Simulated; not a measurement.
Theory: DFT PBE, scalar-relativistic, plane waves, PAW. Settings: cutoff 420 eV, Γ-centred meshes spaced at most about 0.3 Å⁻¹, and about 0.25 Å⁻¹ or finer for metals (2π included), Gaussian smearing. No spin polarisation.

All energies are static (0 K, no zero-point motion).

Two relaxed structures of TePtS3:

A.

Space group Cmmm (No. 65). a = 4.426 Å, b = 10.342 Å, c = 5.711 Å, α = 90.00°, β = 90.00°, γ = 90.00°
```
atom  site  symmetry       x       y       z
  Te    2b       mmm  0.5000  0.0000  0.0000
  Pt    2d       mmm  0.0000  0.0000  0.5000
   S    4e     ..2/m  0.7500  0.2500  0.0000
   S    2c       mmm  0.5000  0.0000  0.5000
```

B.

Space group P4mm (No. 99). a = 4.725 Å, b = 4.725 Å, c = 6.596 Å, α = 90.00°, β = 90.00°, γ = 90.00°
```
atom  site  symmetry       x       y       z
  Te    1b       4mm  0.5000  0.5000  0.6050
  Pt    1a       4mm  0.0000  0.0000  0.3404
   S    2c      2mm.  0.0000  0.5000  0.3993
   S    1b       4mm  0.5000  0.5000  0.9461
```

Question: Which is lower in energy, and by how much?

Answer: B is lower, by 278 meV/atom. A has space group Cmmm (No. 65), 26.1 Å³/atom and no gap on its mesh; B has space group P4mm (No. 99), 29.4 Å³/atom and no gap. Counting S atoms around Pt and Te (those within 1.25 times the shortest such distance or 1.15 times the sum of covalent radii; a plus sign parts nearer from farther groups), A has Te 6, Pt 2 and B has Te 1+4, Pt 4. A holds S–S chains (shortest 2.21 Å); in B the shortest S–S distance is 3.34 Å. Even the lower one lies +0.23 eV/atom against the reference forms of the elements (uncorrected), so neither is stable at this level. Both come from invented guesses.

Weakly bound directions are ill-defined at this level, which has no dispersion term (P4mm), and this can change margins and order among such cells. Spin–orbit coupling, which can matter for Pt and Te, is left out. Cells relaxed within their symmetry can be saddle points.
